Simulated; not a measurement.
**Be3Te4, before and after**

The guess for Be3Te4 was proposed by analogy with related compounds (P-43m, No. 215). Its size is a guess.

start.cif

```cif
data_structure
_symmetry_space_group_name_H-M 'P-43m'
_symmetry_Int_Tables_number 215
_cell_length_a 5.3500
_cell_length_b 5.3500
_cell_length_c 5.3500
_cell_angle_alpha 90.000
_cell_angle_beta 90.000
_cell_angle_gamma 90.000
_cell_volume 153.13
loop_
_atom_site_label
_atom_site_type_symbol
_atom_site_symmetry_multiplicity
_atom_site_Wyckoff_symbol
_atom_site_fract_x
_atom_site_fract_y
_atom_site_fract_z
_atom_site_occupancy
Be1 Be 3 c 0.50000 0.00000 0.50000 1
Te1 Te 4 e 0.75000 0.25000 0.75000 1
```

Level of theory: DFT PBE, scalar-relativistic, plane waves, PAW. Cutoff 420 eV, Gaussian smearing, Γ-centred meshes. Cell and atoms relax first on a coarse mesh, the cell is then made exact in the group found at 0.06 to 0.08 Å, and last on a converged mesh; the steps can't lower the symmetry of their start. No spin polarisation.

end.cif

```cif
data_structure
_symmetry_space_group_name_H-M 'P-43m'
_symmetry_Int_Tables_number 215
_cell_length_a 5.5716
_cell_length_b 5.5716
_cell_length_c 5.5716
_cell_angle_alpha 90.000
_cell_angle_beta 90.000
_cell_angle_gamma 90.000
_cell_volume 172.96
loop_
_atom_site_label
_atom_site_type_symbol
_atom_site_symmetry_multiplicity
_atom_site_Wyckoff_symbol
_atom_site_fract_x
_atom_site_fract_y
_atom_site_fract_z
_atom_site_occupancy
Be1 Be 3 c 0.50000 0.00000 0.50000 1
Te1 Te 4 e 0.75335 0.24665 0.75335 1
```

The symmetry stays P-43m (No. 215). The volume per atom grows by 12.9 %, from 21.9 to 24.7 Å³. The shortest distance goes from 2.32 Å (Be–Te) to 2.42 Å (Be–Te).

```json
{
  "Volume per atom": "24.71 Å³",
  "Density": "5.16 g/cm³",
  "Formation energy": "−0.14 eV/atom",
  "Gap on the 6×6×6 mesh of the 7-atom cell": "0 eV (a metal)"
}
```

Energies over the elements count from the elements' standard structures at the same level, with no fitted energy shifts.

The last run used Gaussian smearing of 0.10 eV. Spin–orbit coupling, which can matter for Te, is left out. The reference form of Te is held partly by dispersion forces, which this level lacks. Symmetry constrained the relaxation, so the result can be a saddle point. Another cell of the same search, in Pmm2, lies 66 meV/atom lower, so this cell isn't the stable form at this level.

Time and hardware: 3 of the runs behind this (PBE cell relaxation; inputs of 7 to 14 atoms) took 9.7 s to 2.2 min of wall time each, on 1 to 4 threads of AMD EPYC 7R43 (Zen 3). Launch command of the longest: `dft run input.yaml --threads 4 --pin off --max-ram 10240MiB --backend cpu --events-out ev --progress --plain --runs-dir out`. The hosts were shared, and the program was a development build.
